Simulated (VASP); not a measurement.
Runs of VASP 6.6.1 on Cu5C2. The cell holds a slab with vacuum, 7 atoms: a = 2.556 Å, b = 2.556 Å, c = 25.348 Å, α = 90.00°, β = 90.00°, γ = 120.00°. The cell was built by a generator and needn't be a form met in nature.

```tsv
level	potentials or basis	gap on the mesh (eV)	largest force (eV/Å)
PBE+TS	VASP PAW PBE potentials, release 64 (Cu, C)	none	0.17
PBE+D3(BJ)	VASP PAW PBE potentials, release 64 (Cu, C)	none	0.16
PBE+D4	VASP PAW PBE potentials, release 64 (Cu, C)	none	0.16
PBE	VASP PAW PBE potentials, release 64 (Cu, C)	none	(a)
LDA	VASP PAW LDA potentials, release 64 (Cu, C)	none	0.49
```

Alike in all rows: task single point; no spin polarisation; cell as given; k mesh 12 × 12 × 1; cutoff (eV) 520; smearing fermi-dirac 0.05 eV.

Question: Estimate the missing entries.

Answer: (a) 0.01.

Caveats: atom-pairwise D2, TS and ULG terms overbind metals (some runs).

A k mesh can miss the band edges.

A gap of «none» marks a metal or a gap under the smearing width.

Not every run made on this cell is shown here.

Time and hardware: 5 timed runs behind this (inputs of 7 atoms) needed 3 to 3.1 min of wall time each (median 3.1 min), on one MPI rank of Intel Xeon Platinum 8488C (Sapphire Rapids). For example: LDA single point, 3 min; PBE+D3(BJ) single point, 3.1 min. This isn't a like-for-like benchmark. The hosts were shared with other jobs.
